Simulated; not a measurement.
N started on an Al site next to Al started in the widest void in wurtzite AlN, 97 atoms, charge 0

All numbers come from an electronic-structure code (PAW, plane waves, no spin–orbit coupling) at the single k point (¼, ¼, ¼) without its symmetry partners. The atoms were relaxed with PBEsol in a fixed cell; other functionals are single points on those atoms unless said otherwise. The valence top and gap of the host come from its small cell on a dense mesh, with the band extrema sought between the mesh points, lined up by the mean potential, PBEsol gap 4.09 eV, HSE06 gap 5.54 eV.

Cell: a = 9.341 Å, b = 10.787 Å, c = 9.967 Å, α = 90.00°, β = 90.00°, γ = 90.00°.

Nearest atoms after relaxation, from the placed atom (for vacancies from the middle of the vacant sites): N at 1.37 Å, Al at 1.85 Å, Al at 1.85 Å, Al at 2.20 Å, Al at 2.37 Å, N at 2.60 Å, N at 2.60 Å, N at 2.84 Å.

Chemical potentials μ are those of reference phases of the elements at zero temperature by the same functional (the usual solids, diamond for C, grey Sn, and the molecules H2, N2, O2, F2, Cl2, Br2 and S8).

```
functional  E(defect) − E(host) − Σ nμ + q·E_VBM (eV)  monopole (eV)  alignment (eV)  formation energy at E_F = VBM (eV)  moment (μB)             wall time, shared host
    PBEsol                                       4.53           0.00            0.00                                4.53          1.0  110 s on NVIDIA H100 (relaxation)
     HSE06                                       4.84           0.00            0.00                                4.84          1.0                87 s on NVIDIA H100
```

HSE06 one-electron levels near the gap (the ten most localised at most), from the host's valence top:

```
level (eV)  spin  filling  atoms sharing it  element of the atom with most weight
     -0.29    up     1.00              54.1                                spread
     -0.28  down     1.00              54.4                                spread
     -0.20    up     1.00              52.6                                spread
     -0.19  down     1.00              50.6                                spread
      0.64    up     1.00               4.9                                     N
      1.04    up     1.00               4.5                                     N
      1.25  down     1.00               4.5                                     N
      3.55  down     0.00               3.4                                     N
```

All elements are taken at their own reference at once; growth conditions shift these energies, within the limits that competing phases set.

One k point and a cell of this size can leave errors of several tenths of an eV in such numbers.

The short N–N contact of 1.37 Å shows that the placed nitrogen has not remained an isolated antisite. Since the pair as a whole adds only one nitrogen to the host, the interstitial Al has probably filled the vacant cation site, leaving a nitrogen split interstitial. The formation energy then describes that defect rather than a surviving antisite–interstitial pair, and it would rise towards Al-rich conditions.

The electronic structure fits this picture. An N₂ unit in place of a nitride ion would formally be N₂³⁻, with three electrons in the π* orbitals. This accounts for the moment of 1.0 μB, the two filled spin-up levels at 0.64 and 1.04 eV, and the spin-down pair split into a filled level at 1.25 eV and an empty one at 3.55 eV. Partial π* filling also explains a bond much longer than in molecular nitrogen. The empty level suggests that the defect could trap an electron and the filled ones that it could trap holes, but the neutral state alone fixes no charge-transition levels.
